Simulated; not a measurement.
# PbS: a trial structure relaxed

Where does this trial cell of PbS go when cell and atoms are let free?

Program: an electronic-structure code. Level of theory: DFT PBE, scalar-relativistic, plane waves, PAW. These are calculated values, not measurements.

## 1. The system as given

Symmetry: Cm, No. 8, monoclinic system. The conventional cell has a = 7.258 Å, b = 4.142 Å, c = 4.288 Å, α = 90.00°, β = 124.16°, γ = 90.00°. Pb (site symmetry m) is surrounded by 3 S at 2.73 to 2.74 Å. S (site symmetry m) is surrounded by 3 Pb at 2.73 to 2.74 Å.

Cell or atoms stand a little off a more symmetric structure (R3m at a tolerance of 0.3 Å), so results at this geometry aren't those of that ideal crystal.

Coordinates:

```
Pb S
1.0
     3.62907   -2.07100    0.00000
     3.62907    2.07100    0.00000
    -2.40755    0.00000    3.54844
Pb S
1 1
Direct
  0.00161 0.00161 0.99951
  0.45399 0.45399 0.36729
```

The guess is a distorted database cell: PbS type (R3m) distorted into a subgroup (Cm, No. 8).

## 2. Probe: one point on a coarse mesh

Contents of input.yaml:

```yaml
crystal:
  lattice:
    - [3.6290721, -2.07099777, 0.0]
    - [3.6290721, 2.07099777, 0.0]
    - [-2.40754546, 0.0, 3.54843756]
  atoms:
    - { symbol: Pb, position: [0.00161073, 0.00161073, 0.99951417] }
    - { symbol: S, position: [0.4539906, 0.4539906, 0.36728983] }
basis:
  ecutwfc: 420
kpoints:
  mp_grid: { grid: [6, 6, 6] }
hamiltonian:
  xc: pbe
scf:
  occupations: { method: gaussian, width: 0.1 }
  lower_state_search: "off"
output:
  forces: true
  stress: true
  eigenvalues: true
```

Started as:

```console
$ dft run input.yaml --threads 1 --pin off --max-ram 2560MiB --backend cpu --events-out ev --progress --plain --runs-dir out
```

Further runs follow: coarse relaxation; final relaxation.

Before running it: what results should come out? Wanted: conventional cell; volume; energy over the elements; gap on the mesh.

As calculated:

| quantity | value |
| --- | --- |
| symmetry at the end (tolerance 0.02 Å) | space group Fm-3m (No. 225) |
| conventional cell | a = 6.010 Å, b = 6.010 Å, c = 6.010 Å, α = 90.00°, β = 90.00°, γ = 90.00° |
| volume | 27.13 Å³/atom |
| energy over the elements | -0.55 eV/atom |
| gap on the mesh | 0.49 eV |

The symmetry goes from space group Cm (No. 8) to space group Fm-3m (No. 225), and the volume per atom grows by 1.7 % from the first guess. It lies below the elements, which doesn't yet make it stable: competing phases were not computed in this session. No finished test with a distortion of lower symmetry is shown, so the end may be a saddle point. Spin-orbit coupling is left out, which matters for the bands of Pb. Measured lattice constant a of PbS: 5.9362 Å (300 K; a printed reference work, textbook). This calculation gives 6.010 Å (+1.2 %). That is the cell relaxed with PBE. The calculation is for a static lattice.

**Sources of the measured values.**

A printed reference work, textbook reports, for a bulk crystal of PbS at 300 K: lattice constant a 5.9362 Å.

Wall time of the runs with 2 atoms in the input, where recorded: PBE single point, 5.6 s; PBE cell relaxation (2 runs), 7.2 to 30 s each. They ran on one thread of AMD EPYC 7R43 (Zen 3). Each time covers all that its run computed. The hosts were shared, so the times are rough. The program was a development build.
